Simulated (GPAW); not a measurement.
# TiO (P-6m2) in GPAW: further runs

The runs below take TiO through single point, with TPSS, SCAN, r2SCAN.

All numbers are computed with GPAW 26.7.0; they aren't measurements. Logs are shortened: lines on timing, memory, paths and dates and some standing lists are left out, and cuts for length are marked. The log counts tension as positive stress, the text compression.

### Step 1. The crystal as given

It takes space group P-6m2 (No. 187, hexagonal). Conventional cell: a = 3.009 Å, b = 3.009 Å, c = 2.937 Å, α = 90.00°, β = 90.00°, γ = 120.00°. Ti (site symmetry -6m2) has 6 O at 2.27 Å as nearest neighbours. O (site symmetry -6m2) is surrounded by 6 Ti at 2.27 Å.

The cell comes from a database or a generator and needn't be the stable form of this composition.

### Step 2. Single point, TPSS

Input file run.py:

```python
from ase.dft.bandgap import bandgap
from ase.io import read, write
from ase.units import GPa
from gpaw import GPAW, PW

atoms = read('TiO.xyz')

calc = GPAW(mode=PW(800),
            xc='MGGA_X_TPSS+MGGA_C_TPSS',
            kpts={'size': (10, 10, 9), 'gamma': True},
            occupations={'name': 'fermi-dirac', 'width': 0.05},
            nbands=19,
            convergence={'density': 1e-05, 'energy': 1e-05},
            eigensolver='davidson',
            maxiter=150,
            txt='gpaw.txt')
atoms.calc = calc
energy = atoms.get_potential_energy()
forces = atoms.get_forces()
stress = atoms.get_stress()
calc.write('gs.gpw')
write('result.traj', atoms)
print(f'Energy: {energy:.6f} eV')
print('Forces (eV/A):')
print(forces.round(4))
print('Stress (GPa):', (stress / GPa).round(3))
print('Fermi level:', round(calc.get_fermi_level(), 4), 'eV')
print(f'Gap: {bandgap(calc)[0]:.4f} eV, direct: {bandgap(calc, direct=True)[0]:.4f} eV')
```

Input file TiO.xyz:

```xyz
2
Lattice="3.0094341535 0.0000000000 0.0000000000 -1.5047170767 2.6062464279 0.0000000000 0.0000000000 0.0000000000 2.9370586300" Properties=species:S:1:pos:R:3 pbc="T T T"
Ti     0.0000000000      0.0000000000      0.0000000000
O      1.5047170769      0.8687488092      1.4685293150
```

Potentials or basis: GPAW PAW data sets (gpaw-data 1.2.1), pw.

Launch:

```
$ OMP_NUM_THREADS=1 python run.py
```

gpaw.txt:

```text
__  _  _
 | _ |_)|_||  |
 |__||  | ||/\| - 26.7.0

Input parameters:
  mode=PW(ecut=800.0),
  convergence={'density': 1e-05, 'energy': 1e-05},
  eigensolver=Davidson(niter=2),
  kpts=MonkhorstPack(size=(10, 10, 9), gamma=True),
  maxiter=150,
  nbands=19,
  occupations=Occupations(name='fermi-dirac', width=0.05),
  xc=XC(name='MGGA_X_TPSS+MGGA_C_TPSS')

Diagonalizing LCAO Hamiltonian
Converting LCAO to pw mode

            O

       Ti

Atoms  # Å, Bohr magnetons
|   | symbol |        x |        y |        z |    initial magnetic moments |
|---|--------|----------|----------|----------|-----------------------------|
| 0 |     Ti | 0.000000 | 0.000000 | 0.000000 | ( 0.0000,  0.0000,  0.0000) |
| 1 |      O | 1.504717 | 0.868749 | 1.468529 | ( 0.0000,  0.0000,  0.0000) |

Unit cell  # Å
| periodic |         x |        y |        z |  lengths |     angles |
|----------|-----------|----------|----------|----------|------------|
|      yes |  3.009434 | 0.000000 | 0.000000 | 3.009434 |  90.000000 |
|      yes | -1.504717 | 2.606246 | 0.000000 | 3.009434 |  90.000000 |
|      yes |  0.000000 | 0.000000 | 2.937059 | 2.937059 | 120.000000 |

Number of symmetries: 12
Symmetry operations  # r_c * U_cc + t_c -> r_c
|    | kind |            matrix            |
|----|------|------------------------------|
|  0 |  σ   |  1, 1, 0,  0,-1, 0,  0, 0, 1 |
|  1 |  C2  |  1, 1, 0,  0,-1, 0,  0, 0,-1 |
|  2 |  E   |  1, 0, 0,  0, 1, 0,  0, 0, 1 |
|  3 |  σ   |  1, 0, 0,  0, 1, 0,  0, 0,-1 |
|  4 |  C3  |  0, 1, 0, -1,-1, 0,  0, 0, 1 |
|  5 |  S3  |  0, 1, 0, -1,-1, 0,  0, 0,-1 |
|  6 |  σ   |  0,-1, 0, -1, 0, 0,  0, 0, 1 |
|  7 |  C2  |  0,-1, 0, -1, 0, 0,  0, 0,-1 |
|  8 |  σ   | -1, 0, 0,  1, 1, 0,  0, 0, 1 |
|  9 |  C2  | -1, 0, 0,  1, 1, 0,  0, 0,-1 |
| 10 |  C3  | -1,-1, 0,  1, 0, 0,  0, 0, 1 |
| 11 |  S3  | -1,-1, 0,  1, 0, 0,  0, 0,-1 |

BZ-sampling:
  Number of BZ points: 900
  Number of IBZ points: 70

  Monkhorst-Pack size: [10, 10, 9]
  Monkhorst-Pack shift: [0.05, 0.05, 0.0]

K-points  # in reciprocal-cell coordinates
|     |                                coordinates |     weight |
|-----|--------------------------------------------|------------|
|   0 | (  0.00000000,   0.00000000,   0.00000000) | 0.00111111 |
|   1 | (  0.00000000,   0.00000000,   0.11111111) | 0.00222222 |
|   2 | (  0.00000000,   0.00000000,   0.22222222) | 0.00222222 |
|   3 | (  0.00000000,   0.00000000,   0.33333333) | 0.00222222 |
|   4 | (  0.00000000,   0.00000000,   0.44444444) | 0.00222222 |
|   5 | (  0.10000000,   0.00000000,   0.00000000) | 0.00666667 |
|   6 | (  0.10000000,   0.00000000,   0.11111111) | 0.01333333 |
|   7 | (  0.10000000,   0.00000000,   0.22222222) | 0.01333333 |
|   8 | (  0.10000000,   0.00000000,   0.33333333) | 0.01333333 |
|   9 | (  0.10000000,   0.00000000,   0.44444444) | 0.01333333 |
| ... |                                            |            |
|  69 | (  0.50000000,   0.50000000,   0.44444444) | 0.00666667 |

Plane wave coefficients: 1203
Cutoff: 800.0 eV

Spin-components: 1 (collinear spins)
Bands:           19
Projectors:      11
Spin-degeneracy: 2
Datatype:        complex128

Parallelization:
  kpt:    1
  domain: 1
  band:   1

Density:
  Valence electrons: 18.0
  Components: 1
  Grid points: [20 20 20]
  Charge: 0.0  # |e|

Potential:
  Grid points: [20 20 20]

species:
  Ti:
    name:    Titanium
    Z:       22.0
    valence: 12
    core:    10
    charge:  0.0  # [|e|]
    compensation charges:
      type: gauss
      rc: 0.38  # [Å]
      lmax: 2
    cutoffs:
      filter: 2.23  # [Å]
      core: 1.02  # [Å]
    projectors
    | kind |    occ | energy [eV] | rcut [Å] |
    |------|--------|-------------|----------|
    |   3s |  2.000 |     -62.623 |    1.270 |
    |   4s |  2.000 |      -4.466 |    1.270 |
    |   3p |  6.000 |     -38.862 |    1.058 |
    |   4p |  0.000 |      -1.466 |    1.058 |
    |   3d |  2.000 |      -4.258 |    1.058 |
    |    d |        |      22.953 |    1.058 |

    Using partial waves for Ti as LCAO basis

  O:
    name:    Oxygen
    Z:       8.0
    valence: 6
    core:    2
    charge:  0.0  # [|e|]
    compensation charges:
      type: gauss
      rc: 0.21  # [Å]
      lmax: 2
    cutoffs:
      filter: 1.17  # [Å]
      core: 0.83  # [Å]
    projectors
    | kind |    occ | energy [eV] | rcut [Å] |
    |------|--------|-------------|----------|
    |   2s |  2.000 |     -23.961 |    0.688 |
    |   2p |  4.000 |      -9.029 |    0.598 |
    |    s |        |       3.251 |    0.688 |
    |    p |        |      18.182 |    0.598 |
    |    d |        |       0.000 |    0.619 |

    Using partial waves for O as LCAO basis

Reference energy: -25264.866583  # eV

eigensolver:
  Davidson
  Converge bands: occupied
  niter=2

density mixing:
  MSR1-Mixer
  Pratt-step length: 0.05
  Maximum mixing coefficient: 0.75
  Old densities: 10
  SVD Regularization: 0.005
  Good broyden scale: 1.0
  Trust region scale: 1.0
  Backstep threshold: 4.0
  History deletion threshold: 6.0
  Fourier metric: weight=20.0, sigma=0.015

occupation numbers:
  Fermi-Dirac:
    width: 0.0500  # eV

poisson solver:
  ecut: 6400.0  # eV

xc functional:
  name: MGGA_X_TPSS+MGGA_C_TPSS with 2 nearest neighbor stencil

convergence criteria:
- Maximum integral of absolute [dens]ity change: 1e-05 electrons / valence electron
- Maximum [total energy] change in last 3 cyles: 1e-05 eV / valence electron
- Maximum integral of absolute [eigenst]ate change: 4e-08 eV^2 / valence electron
maximum number of iterations: 150

SCF iterations
|iter     | |      energy | eigst |  dens |
|---------|-|-------------|-------|-------|
|iter:   1| | -397.481600 | +6.50 |       |
|iter:   2| |  -15.867099 | +1.76 | -0.21 |
|iter:   3| |  -25.961553 | +0.51 | -1.12 |
|iter:   4| |  -25.877937 | -0.98 | -1.14 |
|iter:   5| |  -25.727967 | -2.05 | -1.22 |
|iter:   6| |  -25.702703 | -2.02 | -1.42 |
|iter:   7| |  -25.726250 | -2.48 | -1.72 |
|iter:   8| |  -25.727364 | -3.57 | -2.13 |
|iter:   9| |  -25.724048 | -3.94 | -2.34 |
|iter:  10| |  -25.723677 | -4.93 | -2.56 |
|iter:  11| |  -25.723382 | -5.11 | -2.64 |
|iter:  12| |  -25.723131 | -4.54 | -2.78 |
|iter:  13| |  -25.723138 | -5.58 | -3.25 |
|iter:  14| |  -25.723136c| -6.65 | -3.73 |
|iter:  15| |  -25.723136c| -7.66c| -4.37 |
|iter:  16| |  -25.723136c| -8.04c| -4.74 |
|iter:  17| |  -25.723136c| -9.55c| -5.70c|

Converged in 17 steps
Energy contributions relative to reference atoms: (reference = -25264.866583)

Energy contributions:
  Kinetic:           4.721529
  Coulomb:          -8.032487
  Zero:              0.318608
  External:          0.000000
  Xc:              -22.730372
  Entropy:          -0.000831
  Spinorbit:         0.000000
  ----------------------------
  Free energy:     -25.723552
  Extrapolated:    -25.723136

dipole moment: (-4.396215, -8.505162, -9.333789)  # |e|*Ang

Fermi level: 9.711
Eigenvalues  # (at kpt = [0.000, 0.000, 0.000])
| band index |      eig [eV] | occ [0-2] |
|------------|---------------|-----------|
|          0 |       -49.214 |     2.000 |
|          1 |       -24.948 |     2.000 |
|          2 |       -24.738 |     2.000 |
|          3 |       -24.738 |     2.000 |
|          4 |       -11.701 |     2.000 |
|          5 |         4.496 |     2.000 |
|          6 |         4.497 |     2.000 |
|          7 |         4.778 |     2.000 |
|          8 |         7.181 |     2.000 |
|          9 |        10.000 |     0.006 |
|         10 |        11.002 |     0.000 |
|         11 |        11.002 |     0.000 |
|         12 |        11.486 |     0.000 |
|         13 |        11.486 |     0.000 |
|         14 |        22.707 |     0.000 |
|         15 |        25.067 |     0.000 |
|         16 |        25.068 |     0.000 |
|        ... |               |           |
|         18 |        28.681 |     0.000 |

No gap
No difference between direct/indirect transitions

Forces  # eV/Ang
|       x |       y |       z |
|---------|---------|---------|
| 0.00000 | 0.00000 | 0.00000 |  # Ti   0
| 0.00000 | 0.00000 | 0.00000 |  # O    1

Stress tensor  # eV/Ang^3
|         x |         y |        z |
|-----------|-----------|----------|
|  0.194061 | -0.000000 | 0.000000 |
| -0.000000 |  0.194061 | 0.000000 |
|  0.000000 |  0.000000 | 0.162258 |

# Writing to gs.gpw (mode='')
```

Wall time 87 s (1 thread of Arm Neoverse V1, shared host); peak memory 0.26 GiB.

What came out:

* Free energy: -25.7236 eV
* Pressure: -29.4 GPa
* Band gap on the k mesh: none (metal or under the smearing width)

Levels at points of the mesh, in eV from the Fermi level:
| k point | band 5 | band 6 | band 7 | band 8 | band 9 | band 10 | band 11 | band 12 | band 13 | band 14 |
| --- | --- | --- | --- | --- | --- | --- | --- | --- | --- | --- |
| (0.00, 0.00, 0.00) | -21.41 | -5.21 | -5.21 | -4.93 | -2.53 | 0.29 | 1.29 | 1.29 | 1.78 | 1.78 |
| (0.50, 0.50, 0.00) | -20.58 | -8.08 | -5.61 | -5.08 | -2.05 | 1.24 | 1.44 | 2.19 | 2.30 | 5.00 |

Caveat: the pressure on the cell as given is tens of GPa; the PAW data sets were made with another functional, which shifts forces and pressure a little; semilocal functionals often make such compounds metallic where correlation or magnetic order opens a gap, which also shifts bond lengths.

### Step 3. Single point, SCAN

run.py, as its differences from that of step 2:

```diff
@@ -8,3 +8,3 @@
 calc = GPAW(mode=PW(800),
-            xc='MGGA_X_TPSS+MGGA_C_TPSS',
+            xc='MGGA_X_SCAN+MGGA_C_SCAN',
             kpts={'size': (10, 10, 9), 'gamma': True},
@@ -13,3 +13,2 @@
             convergence={'density': 1e-05, 'energy': 1e-05},
-            eigensolver='davidson',
             maxiter=150,
```

TiO.xyz is that of step 2.

Potentials or basis: GPAW PAW data sets (gpaw-data 1.2.1), pw.

Launch:

```
$ OMP_NUM_THREADS=1 python run.py
```

Wall time 68 s (1 thread of Arm Neoverse V1, shared host); peak memory 0.26 GiB.

It converged, with:

```yaml
Free_energy: -25.9623 eV
Pressure: -30.9 GPa
Band_gap_on_the_k_mesh: none (metal or under the smearing width)
```

Stress tensor (GPa, compression positive):
```
-32.89   0.00   0.00
  0.00 -32.89   0.00
  0.00   0.00 -27.04
```

Levels at points of the mesh, in eV from the Fermi level:
```tsv
k point	band 7	band 8	band 9	band 10	band 11	band 12
(0.00, 0.00, 0.00)	-5.42	-5.13	-2.62	0.58	1.30	1.34
(0.50, 0.50, 0.00)	-5.81	-5.28	-2.09	1.27	1.57	2.23
```

Caveat: the pressure on the cell as given is tens of GPa; the PAW data sets were made with another functional, which shifts forces and pressure a little; semilocal functionals often make such compounds metallic where correlation or magnetic order opens a gap, which also shifts bond lengths.

### Step 4. Single point, r2SCAN

run.py, as its differences from that of step 3:

```diff
@@ -8,3 +8,3 @@
 calc = GPAW(mode=PW(800),
-            xc='MGGA_X_SCAN+MGGA_C_SCAN',
+            xc='MGGA_X_R2SCAN+MGGA_C_R2SCAN',
             kpts={'size': (10, 10, 9), 'gamma': True},
```

TiO.xyz is that of step 3.

Launch:

```
$ OMP_NUM_THREADS=1 python run.py
```

Wall time 65 s (1 thread of Arm Neoverse V1, shared host); peak memory 0.26 GiB.

It converged, with:

```yaml
Free_energy: -22.6146 eV
Pressure: -30.4 GPa
Band_gap_on_the_k_mesh: none (metal or under the smearing width)
```

Stress tensor (GPa, compression positive):
```
-32.41   0.00   0.00
  0.00 -32.41   0.00
  0.00   0.00 -26.34
```

Levels at points of the mesh, in eV from the Fermi level:
```csv
k point,band 5,band 6,band 7,band 8,band 9,band 10,band 11,band 12,band 13,band 14
"(0.00, 0.00, 0.00)",-22.06,-5.43,-5.43,-5.14,-2.59,0.65,1.32,1.32,1.84,1.84
"(0.50, 0.50, 0.00)",-21.24,-8.25,-5.83,-5.29,-2.08,1.27,1.50,2.23,2.40,5.45
```

Caveat: the pressure on the cell as given is tens of GPa; the PAW data sets were made with another functional, which shifts forces and pressure a little; semilocal functionals often make such compounds metallic where correlation or magnetic order opens a gap, which also shifts bond lengths.

### Step 5. Overview

| level | eigensolver | gap on the mesh (eV) | pressure (GPa) |
| --- | --- | --- | --- |
| TPSS | davidson | none | -29.4 |
| SCAN | - | none | -30.9 |
| r2SCAN | - | none | -30.4 |

Alike in all rows: task single point; potentials or basis GPAW PAW data sets (gpaw-data 1.2.1), pw; no spin polarisation; cell as given; k mesh 10 × 10 × 9; cutoff (eV) 800; smearing fermi-dirac 0.05 eV.

Every run on the cell as given and a fine mesh finds a metal. The pressure there spans -30.9 GPa (SCAN) to -29.4 GPa (TPSS); a positive pressure means that this level wants a larger cell, a negative one a smaller.

Caveats: the pressure on the cell as given is tens of GPa; the PAW data sets were made with another functional, which shifts forces and pressure a little; semilocal functionals often make such compounds metallic where correlation or magnetic order opens a gap, which also shifts bond lengths.

Total energies depend on the potentials used, so only differences within one code and one set of settings carry meaning.
